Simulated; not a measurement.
# Is this Mo2N structure stable?

It was reached by relaxing an invented guess, and it needn't be the stable form of this composition.

All numbers below come from DFT PBE, scalar-relativistic, plane waves, PAW. The final run on the 3-atom cell used 420 eV, a Γ-centred 16×16×12 mesh, 0.10 eV smearing and no spin polarisation.

```
Mo N
1.0
     2.97354    0.00000    0.00000
     0.00000    2.97354    0.00000
     0.00000    0.00000    4.17428
Mo N
2 1
Direct
  0.00000 0.00000 0.00000
  0.50000 0.50000 0.50000
  0.50000 0.50000 0.00000
```

Formation energies are uncorrected and refer to the elements' standard structures at the same level (N₂ as a molecule).

Question: These tests were run: energy against the elements; random kick, then relaxation without symmetry; phonons at Γ; elastic tensor. What do they show?

Answer:

| test | result |
| --- | --- |
| energy against the elements | −0.21 eV/atom |
| random kick, then relaxation without symmetry | returns |
| phonons at Γ | lowest optical mode 80 cm⁻¹ |
| elastic tensor | least eigenvalue 139 GPa |

It fails none of these tests. Whether a mixture of other phases lies lower isn't tested here. Phonons away from Γ weren't computed.

The kick test ran on a coarse mesh. The run for the phonons used a 16×16×12 k mesh and Fermi–Dirac smearing of 0.15 eV. The run for the elastic tensor used a 16×16×12 k mesh and Fermi–Dirac smearing of 0.15 eV.

Wall-clock times, where recorded: PBE single point (3 runs, 3 atoms), 1.4 to 5.3 s each; PBE cell relaxation (3 atoms), 26 s; PBE elastic-constant run (3 atoms), 3.2 min; PBE phonon run, 4 min. They ran on one thread of Arm Neoverse V2. This isn't a like-for-like benchmark. The hosts were shared, so the times are rough. The program was a development build.
